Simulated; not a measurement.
The calculation used DFT PBE, scalar-relativistic, plane waves, PAW. Settings: cutoff 420 eV, Γ-centred meshes spaced at most about 0.3 Å⁻¹ (2π included), Gaussian smearing. No spin polarisation in the final relaxations.

All energies are static (0 K, no zero-point motion). All come from trial cells, and lower structures may exist.

Problem. Order these relaxed structures of CaC2 by energy, lowest first, with the energy over the lowest of them.
1.

```xyz
6
Lattice="3.6697 0.0000 0.0000 0.0000 6.8951 0.0000 -0.4194 0.0000 3.8822" Properties=species:S:1:pos:R:3 pbc="T T T"
Ca    0.1563    3.4654    0.8456
Ca    3.0940    0.0178    3.0366
C     1.2283    1.9408    3.1587
C     1.1672    6.0854    1.3349
C     2.0831    2.6378    2.5473
C     2.0220    5.3883    0.7235
```

2.

```xyz
3
Lattice="3.7074 0.0000 0.0000 -1.8537 3.2107 0.0000 0.0000 0.0000 4.3586" Properties=species:S:1:pos:R:3 pbc="T T T"
Ca    0.0000    0.0000    0.0000
C     1.8537    1.0702    2.8047
C     1.8537    1.0702    1.5539
```

Solution. 1 (0 meV/atom), 2 (130 meV/atom). Forms: 1 P2_1; 2 P-6m2. Counting C atoms around Ca (those within 1.25 times the shortest such distance or 1.15 times the sum of covalent radii): cell 1 has Ca 9; cell 2 has Ca 6. Cell 1 and cell 2 both hold C–C pairs. Even the lowest lies +0.12 eV/atom against the elements.

Cells relaxed within their symmetry can be saddle points. The P2_1 cell of CaC2 came from shaking the P-6m2 one. The part of the Crystallography Open Database at hand lists CaC2 in space groups No. 2, 224; no cell shown has one of them. Some candidate types were left out of the draw beforehand, so a known form may be missing.

Timing: of two of the runs behind this (PBE cell relaxation; inputs of 3 to 6 atoms), the shorter took 18 s of wall time and the longer 54 s, on one thread of Arm Neoverse V2. Launch command: `dft run input.yaml --threads 1 --pin off --max-ram 2048MiB --backend cpu --events-out ev --progress --plain --runs-dir out`. The hosts were shared, and the program was a development build.
